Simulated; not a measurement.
Which arrangement of a defect in monoclinic HfO2 is lowest?

Calculated with an electronic-structure code (density functional theory, PAW, plane waves); no spin–orbit coupling unless a column names it. Supercell Hf32O63N, charge −1, a = 10.192 Å, b = 10.353 Å, c = 10.541 Å, α = 90.00°, β = 99.61°, γ = 90.00°, the single k point (¼, ¼, ¼) without its symmetry partners. All starts hold the same atoms, so total energies compare directly. Each was relaxed with PBEsol in a fixed cell.

Starts (places in fractions of the cell):
- start 1: N started on an O site at (0.464, 0.419, 0.580)
- start 2: N started on an O site at (0.276, 0.629, 0.510)

Which start is likely to end lowest, and by about how much?

PBEsol: start 2, by 0.53 eV over the next.

| start | PBEsol energy above the lowest (eV) | moment (μB; PBEsol) | nearest atoms at the end (Å) |
| --- | --- | --- | --- |
| start 1 | 0.53 | 0 (no spin) | Hf 1.99, Hf 2.01, Hf 2.07, O 2.59 |
| start 2 | 0.00 | 0 (no spin) | Hf 2.09, Hf 2.11, Hf 2.15, Hf 2.16 |

By PBEsol the Boltzmann weight of the second against the lowest is about 0.002 at 1000 K, before site counts and vibrations.

Nearest atoms count from the first placed atom, else from the first vacant site. Each end is a point of small forces, not tested as a minimum, and a lower structure may exist that no start reached.

Time and hardware: 3 timed runs behind this (inputs of 96 atoms) took 5.7 to 51 s of wall time each, on one NVIDIA GB200 GPU, with 8 threads of Arm Neoverse V2. Launch command: `dft run in.yaml --threads 8 --pin off --max-ram 118750MiB --runs-dir r --events-out ev --progress --plain --backend cuda --devices 0, --max-vram 170GiB`. The hosts were shared with other jobs. The program was a development build.
